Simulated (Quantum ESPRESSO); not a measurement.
TiTe:

```
CELL_PARAMETERS angstrom
3.63109 0.00000 0.00000
0.00000 3.63109 0.00000
0.00000 0.00000 3.63109
ATOMIC_POSITIONS crystal
Ti 0.00000 0.00000 0.00000
Te 0.50000 0.50000 0.50000
```

The cell comes from a database or a generator and needn't be the stable form of this composition.

Base run:

- Program: Quantum ESPRESSO 7.5
- Functional: PW91
- Potentials or basis: PseudoDojo 0.4.1 SR LDA standard
- Cutoff: 1143 eV
- Density cutoff: 4572 eV
- k mesh: 5 × 5 × 5
- Occupations: gaussian, width 0.05 eV
- Spin: collinear spin, ferromagnetic start
- Starting moments: [2.0, 0.0] μB
- Hubbard terms: Ti d U = 6 eV

Its results: band gap on the k mesh none (metal or under the smearing width); pressure -1.5 GPa; net moment 2.19 μB per cell; site moments Ti +2.10; Te -0.32 μB.

Q: After a change of settings the same cell gave: band gap on the k mesh none (metal or under the smearing width); pressure -0.2 GPa; net moment 2.19 μB per cell; site moments Ti +2.10; Te -0.34 μB. Which change was it?
A. functional from PW91 to PBEsol
B. functional from PW91 to LDA
C. functional from PW91 to revPBE

A: C.

revPBE binds less tightly than PW91, so the same cell stands under more pressure.

Caveats: the potentials were made for another functional, which shifts forces and pressure; the U is typed as a test and isn't derived for this compound.

Runs at the PBE level aren't shown here.

Run times: 5 timed runs behind this (inputs of 2 atoms) took 11 to 14 s of wall time each (median 13 s), on 2 MPI ranks of Intel Xeon 6975P-C (Granite Rapids). Of these: PBEsol+U single point, 11 s; PW91+U single point, 12 s; LDA+U single point, 13 s; revPBE+U single point, 14 s. Launch command: `OMP_NUM_THREADS=1 mpirun -n 2 pw.x -nk 2 -in pw.in > pw.out`. Each time covers all that its run computed. The hosts were shared with other jobs.
